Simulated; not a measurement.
# Al started midway between two neighbours in zincblende BP, 65 atoms, charge +2

These are results of DFT, PBEsol, PAW, plane waves, not measurements.

Command:

```sh
dft run in.yaml --threads 8 --pin off --max-ram 13300MiB --runs-dir r --events-out ev --progress --plain
```

The input less its lattice and atoms (starting moments on atoms near the defect: 1 μB in all):

```yaml
crystal:
  symmetry: { detect: false }
kpoints:
  mp_grid: { grid: [1, 1, 1], shift: [0.25, 0.25, 0.25] }
hamiltonian:
  xc: pbesol
total_charge: 2
magnetization:
  spin_polarized: true
scf:
  occupations: { method: fermi_dirac, width: 0.01 }
relax:
  f_tol: 0.03
  max_steps: 80
  escape_saddle: false
  adjacent_minimum: "off"
output:
  forces: true
  eigenvalues: true
  populations: true
  charged_corrections: { epsilon: 11 }
```

Start:

```xyz
65
Lattice="9.0404 0.0000 0.0000 0.0000 9.0404 0.0000 0.0000 0.0000 9.0404" Properties=species:S:1:pos:R:3 pbc="T T T"
B     9.0285    9.0284    9.0380
B     0.0247    9.0187    4.5202
B     9.0209    4.5434    9.0110
B     0.0240    4.5181    4.5318
B     4.5304    0.0110    9.0332
B     4.5047    0.0103    4.5253
B     4.4927    4.5329    0.0362
B     3.9888    3.9846    3.9888
B     2.2679    2.2612    9.0262
B     2.2565    2.2865    4.5484
B     2.2739    6.7879    9.0306
B     2.2222    6.7723    4.5474
B     6.7995    2.2088    9.0368
B     6.7858    2.2883    4.5144
B     6.7633    6.7718    0.0123
B     6.8068    6.7747    4.4916
B     2.2522    9.0043    2.2510
B     2.2909    9.0316    6.7798
B     2.2702    4.5286    2.2884
B     2.2269    4.5632    6.8164
B     6.7712    9.0349    2.2605
B     6.7681    0.0104    6.8315
B     6.7945    4.5232    2.2589
B     6.7817    4.5084    6.7813
B     9.0199    2.2733    2.2644
B     0.0233    2.2555    6.7831
B     9.0382    6.8000    2.2484
B     9.0006    6.7662    6.8000
B     4.5490    2.2941    2.2222
B     4.5039    2.2801    6.7645
B     4.5101    6.7984    2.2613
B     4.5031    6.7686    6.7739
P     1.1543    1.1343    1.1542
P     1.1370    1.1535    5.6700
P     1.1271    5.6636    1.1447
P     1.1189    5.6461    5.6527
P     5.6315    1.1121    1.1144
P     5.6455    1.1401    5.6389
P     5.6450    5.6483    1.1224
P     6.1841    6.1918    6.2119
P     3.3925    3.4024    1.1047
P     3.4079    3.3848    5.6397
P     3.3867    7.9124    1.1234
P     3.3697    7.9401    5.6282
P     7.9285    3.3738    1.1318
P     7.9006    3.4018    5.6317
P     7.9014    7.9191    1.1119
P     7.9272    7.8979    5.6843
P     3.3736    1.1192    3.3873
P     3.3751    1.1436    7.8923
P     3.3817    5.6693    3.3693
P     3.3640    5.6023    7.9138
P     7.9226    1.1269    3.3896
P     7.9058    1.1456    7.9308
P     7.8973    5.6551    3.3516
P     7.9011    5.6665    7.9138
P     1.0948    3.3679    3.3979
P     1.1221    3.3642    7.9027
P     1.1294    7.9123    3.4024
P     1.1544    7.8880    7.8981
P     5.6500    3.4142    3.3915
P     5.6698    3.3869    7.9071
P     5.6688    7.8908    3.3741
P     5.6140    7.9159    7.8922
Al    5.0781    5.1259    5.0577
```

Steps:

| step | energy less the first (eV) | largest force component (eV/Å) |
| --- | --- | --- |
| start | 0.000 | 3.589 |
| 1 | -1.868 | 1.136 |
| 2 | -2.245 | 0.525 |
| 3 | -2.306 | 0.614 |
| 4 | -2.404 | 0.578 |
| 5 | -2.553 | 0.675 |
| 6 | -2.740 | 0.907 |
| 7 | -2.973 | 0.741 |
| 8 | -3.163 | 0.492 |
| 9 | -3.232 | 0.217 |
| 10 | -3.238 | 0.096 |
| 11 | -3.239 | 0.013 |

A structure on the way, about -2.74 eV from the start:

```xyz
65
Lattice="9.0404 0.0000 0.0000 0.0000 9.0404 0.0000 0.0000 0.0000 9.0404" Properties=species:S:1:pos:R:3 pbc="T T T"
B     9.0340    9.0278    9.0348
B     0.0333    0.0278    4.5038
B     0.0400    4.4472    0.0522
B     9.0309    4.5030    4.5175
B     4.4912    0.0181    0.0443
B     4.5093    0.0109    4.5186
B     4.5102    4.5039    9.0297
B     4.1958    4.1902    4.2317
B     2.2422    2.2202    9.0122
B     2.2139    2.2096    4.5038
B     2.2661    6.7588    9.0333
B     2.2299    6.7433    4.4966
B     6.7704    2.2496    9.0402
B     6.7541    2.2533    4.5188
B     6.7815    6.7608    0.0283
B     6.9051    6.8744    4.5234
B     2.2431    9.0191    2.2553
B     2.2520    9.0251    6.7834
B     2.1432    4.4120    2.1432
B     2.2526    4.5056    6.7711
B     6.7916    9.0332    2.2420
B     6.7805    0.0248    6.7930
B     6.7569    4.5076    2.2660
B     6.8739    4.4476    6.8726
B     9.0089    2.2215    2.2531
B     9.0366    2.2480    6.7720
B     9.0343    6.7621    2.2539
B     0.0297    6.7618    6.7978
B     4.4926    2.2068    2.2106
B     4.5119    2.2488    6.7695
B     4.4913    6.7314    2.2617
B     4.5164    6.8394    6.8408
P     1.1213    1.1121    1.1278
P     1.1288    1.1175    5.6544
P     1.1085    5.6407    1.1049
P     1.1242    5.6282    5.6514
P     5.6501    1.1169    1.1272
P     5.6471    1.1313    5.6567
P     5.6410    5.6268    1.1304
P     6.3558    6.1978    6.3762
P     3.3775    3.3472    1.0830
P     3.3264    3.3243    5.6486
P     3.3774    7.9016    1.1418
P     3.3811    7.9130    5.6295
P     7.8974    3.3676    1.1495
P     7.9093    3.3755    5.6425
P     7.9204    7.9028    1.1326
P     7.9944    7.9903    5.6749
P     3.3720    1.1146    3.3770
P     3.3933    1.1143    7.9076
P     3.1866    5.5620    3.2276
P     3.3954    5.6341    7.8989
P     7.8976    1.1210    3.4034
P     7.9179    1.1399    7.9222
P     7.9147    5.6360    3.3909
P     8.0138    5.5976    8.0188
P     1.0855    3.3476    3.3841
P     1.1347    3.3679    7.9059
P     1.1191    7.9072    3.3848
P     1.1427    7.9058    7.9253
P     5.6221    3.3250    3.3353
P     5.6422    3.3767    7.9134
P     5.6408    7.9411    3.3851
P     5.6452    7.9790    7.9841
Al    4.9472    5.9587    4.7038
```

End:

```
B P Al
1.0
     9.04038    0.00000    0.00000
     0.00000    9.04038    0.00000
     0.00000    0.00000    9.04038
B P Al
32 32 1
Direct
  0.00006 0.99751 0.00026
  0.00316 0.00039 0.50036
  0.00051 0.49483 0.00072
  0.99971 0.49735 0.50027
  0.50015 0.00038 0.00336
  0.50048 0.00185 0.50067
  0.50006 0.49734 0.99991
  0.48197 0.48118 0.48218
  0.24863 0.24563 0.99795
  0.24885 0.24685 0.50015
  0.25060 0.74725 0.99999
  0.24765 0.74424 0.49714
  0.75004 0.24737 0.00142
  0.74898 0.24846 0.49999
  0.75043 0.74731 0.00181
  0.76059 0.75548 0.50335
  0.25009 0.99790 0.25029
  0.24553 0.00161 0.75470
  0.23462 0.48554 0.23483
  0.25093 0.49798 0.74977
  0.75451 0.00164 0.24571
  0.75146 0.00035 0.75167
  0.74956 0.49797 0.25114
  0.76048 0.48552 0.76068
  0.99774 0.24565 0.24884
  0.00122 0.24737 0.75024
  0.99978 0.74726 0.25080
  0.00160 0.74732 0.75064
  0.49994 0.24685 0.24905
  0.49979 0.24847 0.74918
  0.49694 0.74423 0.24786
  0.50315 0.75547 0.76080
  0.12499 0.12225 0.12521
  0.12555 0.12458 0.62548
  0.12063 0.62344 0.12083
  0.12524 0.62169 0.62622
  0.62526 0.12459 0.12574
  0.62694 0.12489 0.62715
  0.62600 0.62169 0.12544
  0.67493 0.65231 0.67514
  0.37507 0.36897 0.12092
  0.37276 0.37172 0.62467
  0.37447 0.87418 0.12553
  0.37074 0.88142 0.62992
  0.87471 0.37296 0.12613
  0.87748 0.37014 0.62487
  0.87690 0.87245 0.12510
  0.88165 0.87974 0.62811
  0.37438 0.12426 0.37459
  0.37674 0.12366 0.87603
  0.35379 0.60553 0.35402
  0.37602 0.62275 0.87566
  0.87584 0.12366 0.37694
  0.87654 0.12456 0.87674
  0.87545 0.62276 0.37623
  0.88000 0.62150 0.88020
  0.12072 0.36897 0.37529
  0.12593 0.37296 0.87491
  0.12532 0.87419 0.37467
  0.12490 0.87245 0.87711
  0.62446 0.37171 0.37296
  0.62467 0.37014 0.87768
  0.62973 0.88145 0.37091
  0.62790 0.87974 0.88186
  0.50955 0.70602 0.50970
```

Self-consistency was reached.

Time: 90 s of wall time on a shared host.

(1) How much energy did the relaxation gain, and which atom moved most?

The moment started at 1 μB and ended at 1.0 μB; no other spin state is shown. The one k point has no symmetry partners, which can distort the end along one axis.

Answers

(1) 3.24 eV in 11 steps, from a start with small random displacements (neighbours that lie too close to an added atom are first pushed off); atom 65 (Al) moved 1.42 Å, the median atom 0.05 Å (drift of the whole cell removed).

Hardware used: 8 threads of Intel Xeon 6975P-C. The machine was shared with other jobs. The program was a development build.
